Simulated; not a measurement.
Computed with an electronic-structure code, DFT PBE, scalar-relativistic, plane waves, PAW. All cells share a 420 eV cutoff and Γ-centred k meshes spaced at most about 0.3 Å⁻¹ (2π included). No spin polarisation in the final relaxations.

All energies are static (0 K, no zero-point motion). All come from trial cells, and lower structures may exist.

Task: Which of these relaxed structures of Al₅BAs₆ is the lowest in energy?
1.

```
CELL_PARAMETERS angstrom
6.81295 0.00000 0.00000
-3.40648 5.90019 0.00000
0.00000 0.00000 6.46918
ATOMIC_POSITIONS crystal
Al 0.66667 0.33333 0.00192
Al 0.33333 0.66667 0.00192
Al 0.00000 0.31991 0.50053
Al 0.68009 0.68009 0.50053
Al 0.31991 0.00000 0.50053
B 0.00000 0.00000 0.99847
As 0.66667 0.33333 0.38399
As 0.33333 0.66667 0.38399
As 0.00000 0.00000 0.32811
As 0.00000 0.29425 0.88533
As 0.70575 0.70575 0.88533
As 0.29425 0.00000 0.88533
```

2.

```
CELL_PARAMETERS angstrom
3.92410 0.00000 0.00000
0.00000 3.92410 0.00000
0.00000 0.00000 17.00441
ATOMIC_POSITIONS crystal
Al 0.00000 0.00000 0.65370
Al 0.50000 0.50000 0.82674
Al 0.00000 0.00000 0.00000
Al 0.50000 0.50000 0.17326
Al 0.00000 0.00000 0.34630
B 0.50000 0.50000 0.50000
As 0.50000 0.00000 0.74013
As 0.00000 0.50000 0.91337
As 0.50000 0.00000 0.08663
As 0.00000 0.50000 0.25987
As 0.50000 0.00000 0.43389
As 0.00000 0.50000 0.56611
```

Result: 1. It has Al and B ordered on wurtzite sites, space group P31m (No. 157); the next, 2, with Al and B ordered on zinc blende sites, space group P-4m2 (No. 115), lies 39 meV/atom higher. Counting As atoms around Al and B (those within 1.25 times the shortest such distance or 1.15 times the sum of covalent radii), the lowest and the next both have Al 4, B 4.

Cells relaxed within their symmetry can be saddle points. Some structure types and database cells were kept out of the candidates from the start, so a known form may be missing.

Of two of the runs behind this (PBE cell relaxation; inputs of 12 atoms), the shorter took 2.3 min of wall time and the longer 3.8 min, on one thread of Intel Xeon Platinum 8488C (Sapphire Rapids). Launch command: `dft run input.yaml --threads 1 --pin off --max-ram 2560MiB --backend cpu --events-out ev --progress --plain --runs-dir out`. The hosts were shared with other jobs. The program was a development build.
